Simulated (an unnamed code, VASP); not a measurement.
## Two plane-wave programs on AlP

```
Al P
1.0
     3.86657    0.00000    0.00000
    -1.93328    3.34855    0.00000
     0.00000    0.00000    6.35211
Al P
2 2
Direct
  0.33333 0.66667 0.00016
  0.66667 0.33333 0.50016
  0.33333 0.66667 0.37484
  0.66667 0.33333 0.87484
```

The cell was built by a generator and needn't be a form met in nature.

Alike in both runs: task single point; functional HSE06; k mesh 6 × 6 × 2; no spin polarisation.

|  | VASP | unnamed code |
| --- | --- | --- |
| version | VASP 6.6.1 | unnamed code |
| potentials or method | VASP PAW PBE potentials, release 64 (Al, P) | plane waves, PAW |
| plane-wave cutoff (eV) | 520 | 420 |
| occupations | gaussian, width 0.01 eV | fixed |
| valence electrons in the cell | 16 | 16 |

VASP gave:

| Property | Result |
| --- | --- |
| gap on the k mesh at the Fermi level (eV) | 2.66 |
| pressure (GPa) | -0.4 |
| rms of the force components (eV/Å) | 0.009 |

Estimate the unnamed code's values.

gap on the k mesh at the Fermi level (eV): 2.67; pressure (GPa): -0.1; rms of the force components (eV/Å): 0.009.

Atom by atom the forces differ by 0.000 eV/Å (rms over components). The unnamed code warned: «stress_exchange_threshold_loose».

Caveats: the k mesh is coarse (spacing up to 0.49 Å⁻¹), so the values aren't converged, least of all with exact exchange; the PAW data sets were made with another functional, which shifts forces and pressure a little (VASP). A k mesh can miss the band edges.

Run times:

- unnamed code: 12 s of wall time on 4 threads of an Intel Xeon Platinum 8488C (Sapphire Rapids), started by `dft run input.yaml --threads 4 --pin off --max-ram 3686MiB --backend cpu --events-out ev --progress --plain --runs-dir out`.

Each run was timed once on a host shared with other jobs, which can slow it. A time includes anything else that the run computed. The unnamed code was a development build. These times show the scale of the cost.
